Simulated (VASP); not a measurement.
Here is a VASP 6.6.1 calculation.

File INCAR:

```
SYSTEM = NbC2
ALGO = Fast
EDIFF = 1E-4
EDIFFG = -0.08
ENCUT = 520
GGA = PE
IBRION = 2
ISIF = 3
ISMEAR = 0
LASPH = .True.
LCHARG = .False.
LREAL = .False.
LWAVE = .False.
NELM = 60
NSW = 24
PREC = Normal
SIGMA = 0.15
```

File KPOINTS:

```
k-points
0
Gamma
  7 7 7
  0 0 0
```

Contents of POSCAR:

```
NbC2
1.0
   -1.9996983600      1.9996983600      2.5925698700
    1.9996983600     -1.9996983600      2.5925698700
    1.9996983600      1.9996983600     -2.5925698700
Nb C
1 2
Direct
    0.0000000000      0.0000000000      0.0000000000
    0.7500000000      0.2500000000      0.5000000000
    0.2500000000      0.7500000000      0.5000000000
```

Potentials or basis: VASP PAW PBE potentials, release 64 (Nb_sv, C).

Launch:

```sh
$ cat potpaw_PBE.64/Nb_sv/POTCAR potpaw_PBE.64/C/POTCAR > POTCAR
$ mpirun -np 1 vasp_std > vasp.out
```

Problem. What does it give for the relaxed volume?

Solution. 9.71 Å³/atom.

Problem. What does it give for the relaxed cell?

Solution. a = 3.436 Å, b = 3.436 Å, c = 3.436 Å, α = 101.70°, β = 101.70°, γ = 126.48°.

Stress tensor (GPa, compression positive):
```
-0.60  0.00  0.00
 0.00 -0.60  0.00
 0.00  0.00  0.78
```

Caveat: the volume moved by over 15 % at a fixed basis, so the end points are rough.

Timing: the PBE cell relaxation behind this (3 atoms in its input) took 3.4 min of wall time on one MPI rank of Intel Xeon Platinum 8259CL (Skylake/Cascade Lake). The host was shared with other jobs, which can slow a run.
